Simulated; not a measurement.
## SnS: phonons with PBEsol

SnS:

```
CELL_PARAMETERS angstrom
1.85431 -2.65031 0.00000
1.85431 2.65031 0.00000
0.00000 0.00000 5.19418
ATOMIC_POSITIONS crystal
Sn 0.00000 0.00000 0.00000
S 0.50000 0.50000 0.50000
```

The cell was built by a generator and needn't be a form met in nature.

```
Program             : unnamed code
Task                : phonons
Functional          : PBEsol
Potentials or basis : built-in PAW
Cutoff              : 420 eV (not typed: the program's choice for these potentials)
k mesh              : 7 × 7 × 4
Occupations         : fermi-dirac, width 0.05 eV
Spin                : no spin polarisation
```

* Band gap on the k mesh: none (metal or under the smearing width)
* Highest phonon frequency at Γ: 39 cm⁻¹
* Most unstable mode: 184i cm⁻¹

Levels at points of the mesh, in eV from the Fermi level:
```tsv
k point	band 6	band 7	band 8	band 9	band 10	band 11	band 12	band 13	band 14
(0.00, 0.00, 0.00)	-12.87	-8.14	-4.41	0.20	1.06	4.40	6.73	6.86	7.35
(0.00, 0.00, -0.50)	-12.56	-9.50	-0.78	0.37	0.46	1.10	5.74	7.28	7.80
```

Phonon frequencies in cm⁻¹ (negative: imaginary):
```csv
q point,frequencies
"(0.000, 0.000, 0.000)",-184 -111 0 0 0 39
```

Run time: 10 s on 2 threads of Arm Neoverse V1 (shared host), peak memory 0.43 GiB.

Caveat: some modes are imaginary.
